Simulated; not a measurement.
Two states of Mn₂As

```
CELL_PARAMETERS angstrom
6.19056 0.00000 0.00000
-3.09528 5.36118 0.00000
0.00000 0.00000 3.51870
ATOMIC_POSITIONS crystal
Mn 0.74000 0.00000 0.00000
Mn 0.00000 0.74000 0.00000
Mn 0.26000 0.26000 0.00000
As 0.33330 0.66670 0.12500
As 0.66670 0.33330 0.87500
Mn 0.40000 0.00000 0.50000
Mn 0.00000 0.40000 0.50000
Mn 0.60000 0.60000 0.50000
As 0.00000 0.00000 0.50000
```

Single point with PBE. Cutoff 420 eV, PAW datasets, 4×4×6 Γ-centred k mesh, cold filling (width 0.2654 eV).

State A: Mn1 up, Mn2 up, Mn3 up, Mn6 up, Mn7 up, Mn8 up (collinear spin). State B: Mn1 up, Mn2 down, Mn3 down, Mn6 down, Mn7 down, Mn8 down (collinear spin).

**Question.** Compare the two self-consistent states.

**Answer.** State B is lower by 11.6 meV an atom at zero smearing; in free energy at this smearing B lies -9.4 meV an atom from A.

| state | free energy (meV/atom) | largest moment in a small sphere (μB) | net moment (μB/cell) | gap on mesh (eV) | pressure (GPa) | largest force (eV/Å) |
| --- | --- | --- | --- | --- | --- | --- |
| A | 9.4 | 2.65 | 14.91 | metal | 12.1 | 2.86 |
| B | 0.0 | 2.66 | 9.76 | metal | 10.6 | 2.88 |

Origin: a known structure type with other elements, at an estimated volume, so it need not be a known compound. Caveats: atoms or cell far from equilibrium; wide smearing.

Time and hardware: of two timed runs behind this (inputs of 9 atoms), the shorter took 70 s of wall time and the longer 2.6 min, on 2 threads of Arm Neoverse V2. Launch command: `dft run input.yaml --threads 2 --pin off --max-ram 5120MiB --backend cpu --events-out ev --progress --plain --runs-dir out`. The hosts were shared, so the times are rough. The program was a development build.
